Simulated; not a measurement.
**Structures of MoW$_{3}$: which is lowest?**

Plane-wave DFT with scalar-relativistic PAW potentials, cutoff 420 eV, Γ-centred meshes chosen by cell and gap, Gaussian smearing with energies taken to zero width. Every cell was relaxed (cell and atoms) in a run of its own, within the symmetry of its start. Functional: PBE.

Relaxed structures (starts from databases or built by putting these elements on another compound's sites):
A. Fm-3m, 4 atoms in the computed cell, a = 6.356 Å; sites (symmetry × multiplicity) Mo m-3m × 4, W -43m × 8 + m-3m × 4; start: built
B. Pm-3m, 4 atoms in the computed cell, a = 4.028 Å; sites (symmetry × multiplicity) Mo m-3m × 1, W 4/mm.m × 3; start: built
C. I4/mmm, 4 atoms in the computed cell, a = 3.784 Å, c = 9.169 Å; sites (symmetry × multiplicity) Mo 4/mmm × 2, W -4m2 × 4 + 4/mmm × 2; start: built
D. Pm-3n, 8 atoms in the computed cell, a = 5.070 Å; sites (symmetry × multiplicity) Mo m-3. × 2, W -4m.2 × 6; start: built

Q: Rank them by energy. Could pressure change the order?

A:
| structure | group | E − E(lowest) (meV/atom) | V (Å³/atom) | gap on mesh (eV) |
| --- | --- | --- | --- | --- |
| A | Fm-3m | 0.0 | 16.05 | 0.00 |
| D | Pm-3n | 104 | 16.29 | 0.00 |
| C | I4/mmm | 375 | 16.41 | 0.00 |
| B | Pm-3m | 475 | 16.34 | 0.00 |

A is lowest, 104 meV/atom under D. The lowest is also the densest of these, so pressure wouldn't bring one of the others in at first order. Other structures may lie lower than all of these, and vibrations aren't counted.

Spin-orbit coupling is left out, which matters for the bands of heavy elements.

Time and hardware: 4 timed runs behind this (PBE cell relaxation; inputs of 4 to 8 atoms) took 43 s to 6 min of wall time each, on one thread of Intel Xeon Platinum 8259CL (Skylake/Cascade Lake) or Intel Xeon Platinum 8488C (Sapphire Rapids). Launch command: `dft run input.yaml --threads 1 --pin off --max-ram 2560MiB --backend cpu --events-out ev --progress --plain --runs-dir out`. The hosts were shared with other jobs. The program was a development build.
